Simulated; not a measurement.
Sr2TeS, ordered on the rocksalt lattice (R-3m) with 4 atoms a cell at its r2SCAN geometry, run at 2 levels of theory. No magnetic order and no zero-point or thermal motion; the cell was built from a prototype and may be hypothetical.

The PBE+SOC input:
```yaml
crystal:
  lattice:
    - [2.2465289436, 1.2970340905, 7.4009441695]
    - [-2.2465289436, 1.2970340905, 7.4009441695]
    - [0.0, -2.5940681806, 7.4009441696]
  atoms:
    - { symbol: S, position: [1.0, 0.0, 0.0] }
    - { symbol: Te, position: [0.5, 0.5, 0.5] }
    - { symbol: Sr, position: [0.2577830267, 0.2577830267, 0.2577830267] }
    - { symbol: Sr, position: [0.7422169733, 0.7422169733, 0.7422169733] }
kpoints:
  mp_grid: { grid: [6, 6, 6] }
  band_path:
    path:
      - [0.0, 0.0, 0.0]
      - [0.5, 0.5, 0.5]
      - [0.8128577036, 0.1871422964, 0.5]
      - [0.5, -0.1871422964, 0.1871422964]
      - [0.5, 0.0, 0.0]
      - [0.3435711482, -0.3435711482, 0.0]
      - [0.6564288518, 0.0, 0.3435711482]
      - [0.5, 0.0, 0.5]
      - [0.0, 0.5, 0.5]
    npoints: 1
hamiltonian:
  xc: pbe
scf:
  occupations: { method: fixed }
  n_extra_bands: 10
magnetization:
  noncollinear: true
  spin_orbit: true
output:
  forces: true
  stress: true
  eigenvalues: true
  write_density: true
  write_potential: true
  elf: true
  volumetric_format: npy
```

Main results, then, where recorded, the levels near the gap in eV from the Fermi energy (columns number the bands from 0), one row a point of the path (Γ, T, H₂, H₀, L, S₀, S₂, F, F):
```
Crystal: 4 atoms, lattice volume = 129.390 Å³
Symmetry: 12 space group operations + 12 with time reversal
Magnetic group: BNS 166.98 (UNI 1328)
```
```
Basis set: ecut = 420 eV, 2503 PW (Γ), FFT grids on a1−a2, a2, −a2+a3
Bands: 52, of which v1, the nominal top of the filled ones, is band 42 counted from 1 (41 counted from 0)
k-points: 32 of 216
Free energy (F): -14982.067341 eV
Fermi energy:    6.868202 eV
--- Forces (eV/Å), atoms counted from 1 ---
  atom   1  S       0.00000      0.00000      0.00000
  atom   2  Te      0.00000      0.00000      0.00000
  atom   3  Sr      0.00000      0.00000      0.01711
  atom   4  Sr      0.00000      0.00000    -0.01711
--- Stress (GPa, compression-positive) ---
        0.212872       0.000000       0.000000
        0.000000       0.212872       0.000000
        0.000000       0.000000       0.290786
  P = ⅓ Tr σ = 0.2388 GPa (2.388 kbar)
```
```tsv
band_34	band_35	band_36	band_37	band_38	band_39	band_40	band_41	band_42	band_43	band_44	band_45	band_46	band_47
-1.947	-1.947	-0.899	-0.899	-0.303	-0.303	0.000	0.000	2.300	2.300	3.177	3.177	3.189	3.189
-1.901	-1.901	-1.852	-1.852	-0.725	-0.725	-0.278	-0.278	3.074	3.074	3.138	3.138	3.750	3.750
-2.192	-2.192	-1.923	-1.923	-1.589	-1.589	-1.387	-1.387	3.010	3.010	3.435	3.435	4.339	4.339
-2.192	-2.192	-1.923	-1.923	-1.589	-1.589	-1.387	-1.387	3.010	3.010	3.435	3.435	4.339	4.339
-2.051	-2.051	-1.971	-1.971	-1.662	-1.662	-0.862	-0.862	2.523	2.523	2.956	2.956	4.731	4.731
-2.188	-2.188	-1.941	-1.941	-1.604	-1.604	-1.402	-1.402	3.054	3.054	3.745	3.745	3.934	3.934
-2.188	-2.188	-1.941	-1.941	-1.604	-1.604	-1.402	-1.402	3.054	3.054	3.745	3.745	3.934	3.934
-2.019	-2.019	-1.787	-1.787	-1.270	-1.270	-0.763	-0.763	1.460	1.460	3.776	3.776	4.326	4.326
-2.019	-2.019	-1.787	-1.787	-1.270	-1.270	-0.763	-0.763	1.460	1.460	3.776	3.776	4.326	4.326
```

The PBE+SOC gap is indirect, 1.46 eV (Γ to F), below the direct gap of 2.22 eV at F.

Question: In the first input these blocks are replaced (the band path and keys that only write files left aside):
```yaml
kpoints:
  mp_grid: { grid: [4, 4, 4] }
hamiltonian:
  xc: pbe0
scf:
  occupations: { method: fixed }
  n_extra_bands: 5
```
(magnetization left out)
What comes out?

Answer:
```
Basis set: ecut = 420 eV, 2503 PW (Γ), FFT grids on a1−a3, a2−a3, a3
Bands: 26, of which v1, the nominal top of the filled ones, is band 21 counted from 1 (20 counted from 0)
k-points: 13 of 64
hybrid outer 1: dexx = +1.385e-2 eV, tail = 5.92e-5 eV
hybrid outer 2: dexx = +1.006e-6 eV, tail = 1.19e-8 eV, Δε = 1.97e-3 eV, ΔF = 8.30e-4 eV/Å
Free energy (F): -14987.767725 eV
Fermi energy:    5.789946 eV
--- Forces (eV/Å), atoms counted from 1 ---
  atom   1  S       0.00000      0.00000      0.00000
  atom   2  Te      0.00000      0.00000      0.00000
  atom   3  Sr      0.00000      0.00000    -0.00860
  atom   4  Sr      0.00000      0.00000      0.00860
--- Stress (GPa, compression-positive) ---
       -0.172515       0.000000       0.000000
        0.000000      -0.172515       0.000000
        0.000000       0.000000      -0.212575
  P = ⅓ Tr σ = -0.1859 GPa (-1.859 kbar)
```
```tsv
band_17	band_18	band_19	band_20	band_21	band_22	band_23
-2.008	-0.537	0.000	0.000	3.997	5.052	5.052
-1.895	-1.895	-0.272	-0.272	4.841	4.903	5.694
-2.231	-1.727	-1.642	-1.363	4.798	5.250	6.276
-2.231	-1.727	-1.642	-1.363	4.798	5.250	6.276
-2.117	-2.025	-1.538	-0.747	4.310	4.701	6.652
-2.216	-1.770	-1.643	-1.381	4.843	5.586	5.825
-2.216	-1.770	-1.643	-1.381	4.843	5.586	5.825
-2.056	-1.711	-1.114	-0.696	3.126	5.462	6.137
-2.056	-1.711	-1.114	-0.696	3.126	5.462	6.137
```
The PBE0 gap is indirect, 3.13 eV (Γ to F), below the direct gap of 3.82 eV at F. The mean stress, -0.2 GPa, is small, and the program warns that its thresholds are loose for a hybrid's stress.

Small level splittings and stresses of the hybrids carry the error of their coarser meshes.

Totals of different functionals, or with and without spin-orbit coupling, can't be compared.

Only the levels marked +SOC include spin-orbit coupling.

Timing: 5 timed runs behind this (inputs of 4 atoms) took 6 s to 2 min of wall time each (median 28 s), on 2 threads of Arm Neoverse V2. For example: PBE band structure, 6 s; PBE relaxation, 15 s; r2SCAN relaxation, 28 s; PBE0 single point, 2 min. Launch command: `dft run input.yaml --threads 2 --pin off --max-ram 2211MiB --backend cpu --events-out ev --progress --plain --runs-dir out`. The times give a sense of scale, and aren't a controlled comparison. The hosts were shared, so the times are rough. The program was a development build.
